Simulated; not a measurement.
Computed with an electronic-structure code (plane waves, PAW, 420 eV cutoff): PBEsol, scalar-relativistic, no spin polarisation, Γ-centred 10×10×10 mesh, 0.05 eV Gaussian smearing. The datasets are the program's generated set soft_2.

A compound XS has these computed properties.

```json
{"Space group": "Fm-3m (No. 225)", "Conventional cell": "a = 5.454 Å, b = 5.454 Å, c = 5.454 Å, α = 90.00°, β = 90.00°, γ = 90.00°", "Volume": "20.28 Å³/atom", "Band gap": "zero (metallic)", "Density of states at the Fermi level": "0.59 states/(eV·atom)", "Formation energy from the elements (0 K, uncorrected)": "-0.06 eV/atom", "Bulk modulus (Birch–Murnaghan)": "81 GPa", "Pressure derivative B0′": "4.8"}
```

Sites: X on 4b, S on 4a.

**Question.** Which element is X?
A. Au
B. Tl
C. Pt
D. Hg

**Answer.** D. X is Hg, so the compound is HgS.

The start was a prototype's sites filled with these elements. The Crystallography Open Database lists the compound in space groups P3221, F-43m, so this is a trial structure.

These numbers lack spin–orbit coupling.

Time and hardware: 5 of the runs behind this (PBEsol single point; inputs of 2 atoms) took 1.2 to 4 s of wall time each (median 1.2 s), on 4 threads (processor not recorded). The program was a development build.
